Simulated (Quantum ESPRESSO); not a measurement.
# SiC (Moissanite 3C): modes at Γ and the response to a field

Aim: the zone-centre modes of SiC (Moissanite 3C).

Method: DFT LDA, scalar-relativistic, plane waves, JTH PAW pseudopotentials, in Quantum ESPRESSO 7.5.

## 1. Starting point

The structure is cubic, space group F-43m (No. 216). Conventional cell: a = 4.358 Å, b = 4.358 Å, c = 4.358 Å, α = 90.00°, β = 90.00°, γ = 90.00°. Nearest to Si lie 4 C at 1.89 Å. Nearest to C lie 4 Si at 1.89 Å. Farther neighbours are not listed.

As a file:

```cif
data_structure
_symmetry_space_group_name_H-M 'F-43m'
_symmetry_Int_Tables_number 216
_cell_length_a 4.3580
_cell_length_b 4.3580
_cell_length_c 4.3580
_cell_angle_alpha 90.000
_cell_angle_beta 90.000
_cell_angle_gamma 90.000
_cell_volume 82.77
loop_
_atom_site_label
_atom_site_type_symbol
_atom_site_symmetry_multiplicity
_atom_site_Wyckoff_symbol
_atom_site_fract_x
_atom_site_fract_y
_atom_site_fract_z
_atom_site_occupancy
Si1 Si 4 a 0.00000 0.00000 0.00000 1
C1 C 4 d 0.25000 0.25000 0.75000 1
```

## 2. A first look

A cheap run with smearing and empty bands tells whether the crystal has a gap, which decides between fixed occupations and smearing later on.

The input, probe.in:

```
&control
   calculation = 'scf'
   prefix = 'x'
   outdir = './tmp'
   pseudo_dir = './pseudo'
   tprnfor = .true.
   tstress = .true.
   verbosity = 'high'
/
&system
   ibrav = 0
   nat = 2
   ntyp = 2
   ecutwfc = 60.0
   ecutrho = 480.0
   occupations = 'smearing'
   smearing = 'gaussian'
   degauss = 0.01
/
&electrons
   conv_thr = 1.0d-07
   mixing_beta = 0.7
   electron_maxstep = 100
/
ATOMIC_SPECIES
 Si     28.0850  Si.upf
 C      12.0110  C.upf
CELL_PARAMETERS angstrom
    -2.179000000    0.000000000    2.179000000
     0.000000000    2.179000000    2.179000000
    -2.179000000    2.179000000    0.000000000
ATOMIC_POSITIONS crystal
 Si     0.000000000   0.000000000   0.000000000
 C      0.250000000   0.250000000   0.250000000
K_POINTS automatic
 8 8 8 0 0 0
```

Run with:

```
$ OMP_NUM_THREADS=1 mpirun -n 4 pw.x -nk 4 -in probe.in > probe.out
```

Output:

```text
[banners, grids, parts of the stress and lines that vanish by symmetry left out]
Program PWSCF v.7.5
     file Si.upf: wavefunction(s)  0S 0P renormalized
     file C.upf: wavefunction(s)  0S 2P 0P renormalized
[...]
kinetic-energy cutoff     =      60.0000  Ry
     charge density cutoff     =     480.0000  Ry
     scf convergence threshold =      1.0E-07
[...]
Exchange-correlation= SLA PW NOGX NOGC
                           (   1   4   0   0   0   0   0)
[...]
24 Sym. Ops. (no inversion) found
[...]
(     0          1          0      )
                  (     0          0          1      )
[...]
(  0.0000000  1.0000000  0.0000000 )
                  ( -0.0000000 -0.0000000  1.0000000 )
[...]
(     1          0         -1      )
                  (     0          0         -1      )
[...]
(  0.0000000  1.0000000  0.0000000 )
[...]
(    -1          0          1      )
                  (    -1          0          0      )
[...]
( -0.0000000 -0.0000000  1.0000000 )
                  (  0.0000000 -1.0000000 -0.0000000 )
[...]
number of k points=    29  Gaussian smearing, width (Ry)=  0.0100
[...]
End of self-consistent calculation
[...]
the Fermi energy is    10.0603 ev
!    total energy              =     -62.50992461 Ry
[...]
convergence has been achieved in   7 iterations
[...]
atom    1 type  1   force =    -0.00000000    0.00000000   -0.00000000
     atom    2 type  2   force =     0.00000000   -0.00000000    0.00000000
[...]
Total force =     0.000000     Total SCF correction =     0.000000
[...]
total   stress  (Ry/bohr**3)                   (kbar)     P=      -47.49
[...]
XML data file, charge density, pseudopotentials, collected wavefunctions

   JOB DONE.
```

Run time: 2.4 s. Hardware: 4 MPI ranks of AMD EPYC 7B13 (Zen 3), shared host.

This step gave:

```yaml
volume_per_atom: 10.35 Å³
pressure: -4.749 GPa
gap_on_the_k_mesh: 1.314 eV
```

A gap of 1.3 eV opens on this mesh, so the crystal is taken as an insulator; the start stands at -4.7 GPa.

## 3. Relaxation

The relaxation runs at a cutoff a fifth above that of the response, since stress converges more slowly with the basis than frequencies do. Forces and stress are brought to rest with tight thresholds.

The input, relax.in:

```
&control
   calculation = 'vc-relax'
   prefix = 'x'
   outdir = './tmp'
   pseudo_dir = './pseudo'
   tprnfor = .true.
   tstress = .true.
   forc_conv_thr = 2.0d-05
   etot_conv_thr = 1.0d-07
   nstep = 40
/
&system
   ibrav = 0
   nat = 2
   ntyp = 2
   ecutwfc = 72
   ecutrho = 576.0
   occupations = 'fixed'
   nbnd = 6
/
&electrons
   conv_thr = 1.0d-11
   mixing_beta = 0.7
   electron_maxstep = 100
/
&ions
/
&cell
   press_conv_thr = 0.2
/
ATOMIC_SPECIES
 Si     28.0850  Si.upf
 C      12.0110  C.upf
CELL_PARAMETERS angstrom
    -2.179000000    0.000000000    2.179000000
     0.000000000    2.179000000    2.179000000
    -2.179000000    2.179000000    0.000000000
ATOMIC_POSITIONS crystal
 Si     0.000000000   0.000000000   0.000000000
 C      0.250000000   0.250000000   0.250000000
K_POINTS automatic
 10 10 10 0 0 0
```

Run with:

```
$ OMP_NUM_THREADS=1 mpirun -n 4 pw.x -nk 4 -in relax.in > relax.out
```

Output:

```text
[banners, grids, parts of the stress and lines that vanish by symmetry left out]
[banner, memory and clock lines left out]
Program PWSCF v.7.5

[...]
kinetic-energy cutoff     =      72.0000  Ry
     charge density cutoff     =     576.0000  Ry
     scf convergence threshold =      1.0E-11
[...]
energy convergence thresh.=      1.0E-07
     force convergence thresh. =      2.0E-05
     press convergence thresh. =      2.0E-01
     Exchange-correlation= SLA PW NOGX NOGC
                           (   1   4   0   0   0   0   0)
[...]
24 Sym. Ops. (no inversion) found
[...]
number of k points=    47
[...]
End of self-consistent calculation
[...]
highest occupied, lowest unoccupied level (ev):     9.2898   10.6043
!    total energy              =     -62.51004959 Ry
[...]
convergence has been achieved in  11 iterations
[...]
atom    1 type  1   force =    -0.00000000    0.00000000   -0.00000000
     atom    2 type  2   force =     0.00000000   -0.00000000    0.00000000
     Total force =     0.000000     Total SCF correction =     0.000000
[...]
total   stress  (Ry/bohr**3)                   (kbar)     P=      -47.17
[...]
number of bfgs steps    =   0
[...]
CELL_PARAMETERS (angstrom)
[...]
ATOMIC_POSITIONS (crystal)
Si              -0.0000000000       -0.0000000000        0.0000000000
C                0.2500000000        0.2500000000        0.2500000000
[...]
New effective cutoffs (rho, wfc):  583.84   73.16
[...]
End of self-consistent calculation
[...]
highest occupied, lowest unoccupied level (ev):     9.5971   10.8909
!    total energy              =     -62.51052437 Ry
[...]
convergence has been achieved in   8 iterations
[...]
atom    1 type  1   force =     0.00000000   -0.00000000   -0.00000000
     atom    2 type  2   force =    -0.00000000    0.00000000    0.00000000
     Total force =     0.000000     Total SCF correction =     0.000000
[...]
total   stress  (Ry/bohr**3)                   (kbar)     P=        6.29
[...]
number of bfgs steps    =   1
[...]
CELL_PARAMETERS (angstrom)
[...]
ATOMIC_POSITIONS (crystal)
Si              -0.0000000000       -0.0000000000        0.0000000000
C                0.2500000000        0.2500000000        0.2500000000
[...]
New effective cutoffs (rho, wfc):  582.75   73.02
[...]
End of self-consistent calculation
[...]
highest occupied, lowest unoccupied level (ev):     9.5610   10.8572
!    total energy              =     -62.51053231 Ry
[...]
convergence has been achieved in   8 iterations
[...]
atom    1 type  1   force =    -0.00000000   -0.00000000   -0.00000000
     atom    2 type  2   force =     0.00000000    0.00000000    0.00000000
     Total force =     0.000000     Total SCF correction =     0.000000
[...]
total   stress  (Ry/bohr**3)                   (kbar)     P=       -0.20
[...]
number of bfgs steps    =   2
[...]
small trust_radius: resetting bfgs history
[...]
CELL_PARAMETERS (angstrom)
[...]
ATOMIC_POSITIONS (crystal)
Si              -0.0000000000       -0.0000000000        0.0000000000
C                0.2500000000        0.2500000000        0.2500000000
[...]
New effective cutoffs (rho, wfc):  582.79   73.03
[...]
End of self-consistent calculation
[...]
highest occupied, lowest unoccupied level (ev):     9.5623   10.8584
!    total energy              =     -62.51053232 Ry
[...]
convergence has been achieved in   5 iterations
[...]
atom    1 type  1   force =    -0.00000000   -0.00000000    0.00000000
     atom    2 type  2   force =    -0.00000000    0.00000000   -0.00000000
     Total force =     0.000000     Total SCF correction =     0.000000
[...]
total   stress  (Ry/bohr**3)                   (kbar)     P=        0.03
[...]
bfgs converged in   4 scf cycles and   3 bfgs steps
[...]
End of BFGS Geometry Optimization
     Final enthalpy           =     -62.5105323159 Ry
     File ./tmp/x.bfgs deleted, as requested
[...]
CELL_PARAMETERS (angstrom)
[...]
ATOMIC_POSITIONS (crystal)
Si              -0.0000000000       -0.0000000000        0.0000000000
C                0.2500000000        0.2500000000        0.2500000000
[...]
Final scf calculation at the relaxed structure.
[...]
kinetic-energy cutoff     =      72.0000  Ry
     charge density cutoff     =     576.0000  Ry
     scf convergence threshold =      1.0E-13
[...]
press convergence thresh. =      2.0E-01
     Exchange-correlation= SLA PW NOGX NOGC
                           (   1   4   0   0   0   0   0)
[...]
24 Sym. Ops. (no inversion) found
[...]
number of k points=    47
[...]
c_bands:  1 eigenvalues not converged
[...]
End of self-consistent calculation
[...]
highest occupied, lowest unoccupied level (ev):     9.5623   10.8584
!    total energy              =     -62.51053229 Ry
[...]
convergence has been achieved in  16 iterations
[...]
atom    1 type  1   force =    -0.00000000   -0.00000000   -0.00000000
     atom    2 type  2   force =     0.00000000    0.00000000    0.00000000
     Total force =     0.000000     Total SCF correction =     0.000000
[...]
total   stress  (Ry/bohr**3)                   (kbar)     P=        0.03
[...]
XML data file, charge density, pseudopotentials, collected wavefunctions
```

The job ended after 11 s (4 MPI ranks).

Relaxation path:

| step | energy less that of the first step (eV) | largest force (eV/Å) | pressure (GPa) | volume (Å³) |
| --- | --- | --- | --- | --- |
| 1 | 0.0000 | 0.0000 | -4.72 | 20.69 |
| 2 | -0.0065 | 0.0000 | 0.63 | 20.20 |
| 3 | -0.0066 | 0.0000 | -0.02 | 20.26 |
| 4 | -0.0066 | 0.0000 | 0.00 | 20.25 |
| 5 | -0.0066 | 0.0000 | 0.00 | 20.25 |

| conventional cell, symmetrised | before | after | change |
| --- | --- | --- | --- |
| a (Å) | 4.358 | 4.327 | -0.7 % |
| b (Å) | 4.358 | 4.327 | -0.7 % |
| c (Å) | 4.358 | 4.327 | -0.7 % |
| volume (Å³/atom) | 10.35 | 10.13 | -2.1 % |

Final coordinates:

```xyz
2
Lattice="-2.1635 0.0000 2.1635 0.0000 2.1635 2.1635 -2.1635 2.1635 0.0000" Properties=species:S:1:pos:R:3 pbc="T T T"
Si    0.0000    0.0000    0.0000
C    -1.0817    1.0817    1.0817
```

The last row of the table of steps is pw.x's closing run on a basis chosen anew for the final cell, so its energy can jump.

Read from the output:

| Item | Value |
| --- | --- |
| volume per atom | 10.13 Å³ |
| pressure | 0.003000 GPa |
| gap on the k-mesh | 1.296 eV |

The volume changes by -2.1 % from the cell with which this run began.

## 4. Ground state

Perturbation theory inherits every error of the wavefunctions, so the threshold is set near the limit of the arithmetic. With a gap, occupations are fixed, which also allows the response to an electric field.

The input, scf.in:

```
&control
   calculation = 'scf'
   prefix = 'x'
   outdir = './tmp'
   pseudo_dir = './pseudo'
   tprnfor = .true.
   tstress = .true.
/
&system
   ibrav = 0
   nat = 2
   ntyp = 2
   ecutwfc = 60.0
   ecutrho = 480.0
   occupations = 'fixed'
   nbnd = 6
/
&electrons
   conv_thr = 1.0d-12
   mixing_beta = 0.7
   electron_maxstep = 100
/
ATOMIC_SPECIES
 Si     28.0850  Si.upf
 C      12.0110  C.upf
CELL_PARAMETERS angstrom
    -2.163488174    0.000000000    2.163488174
     0.000000000    2.163488174    2.163488174
    -2.163488174    2.163488174    0.000000000
ATOMIC_POSITIONS crystal
 Si     0.000000000   0.000000000   0.000000000
 C      0.250000000   0.250000000   0.250000000
K_POINTS automatic
 12 12 12 0 0 0
```

Run with:

```
$ OMP_NUM_THREADS=1 mpirun -n 4 pw.x -nk 4 -in scf.in > scf.out
```

Output:

```text
[banners, grids, parts of the stress and lines that vanish by symmetry left out]
[banner, memory and clock lines left out]
Program PWSCF v.7.5

[...]
kinetic-energy cutoff     =      60.0000  Ry
     charge density cutoff     =     480.0000  Ry
     scf convergence threshold =      1.0E-12
[...]
Exchange-correlation= SLA PW NOGX NOGC
                           (   1   4   0   0   0   0   0)
[...]
24 Sym. Ops. (no inversion) found
[...]
number of k points=    72
[...]
c_bands:  4 eigenvalues not converged
     c_bands:  4 eigenvalues not converged
     c_bands:  4 eigenvalues not converged
[...]
End of self-consistent calculation
[...]
highest occupied, lowest unoccupied level (ev):     9.5622   10.8584
!    total energy              =     -62.51049664 Ry
[...]
convergence has been achieved in  13 iterations
[...]
atom    1 type  1   force =     0.00000000   -0.00000000    0.00000000
     atom    2 type  2   force =    -0.00000000    0.00000000   -0.00000000
     Total force =     0.000000     Total SCF correction =     0.000000
[...]
total   stress  (Ry/bohr**3)                   (kbar)     P=       -0.45
[...]
XML data file, charge density, pseudopotentials, collected wavefunctions
```

Elapsed: 4.2 s, on 4 MPI ranks; 16 s of CPU time.

This step gave:

```
pressure : -0.04500 GPa
```

The cell stands at -0.045 GPa, close enough for phonons.

(Continued in part 2 of 4.)

[Host names and launcher messages were left out of these logs when they were recorded.]

[Logs are printed without paths, hosts, clocks, repeated set-up lines and the standing remarks that a program may print on its own settings, such as how far it seeks lower states.]

[Hosts, paths, dates, database ids (printed as entryN), source tags and the programs' standing remarks are cut or masked in the printed files.]
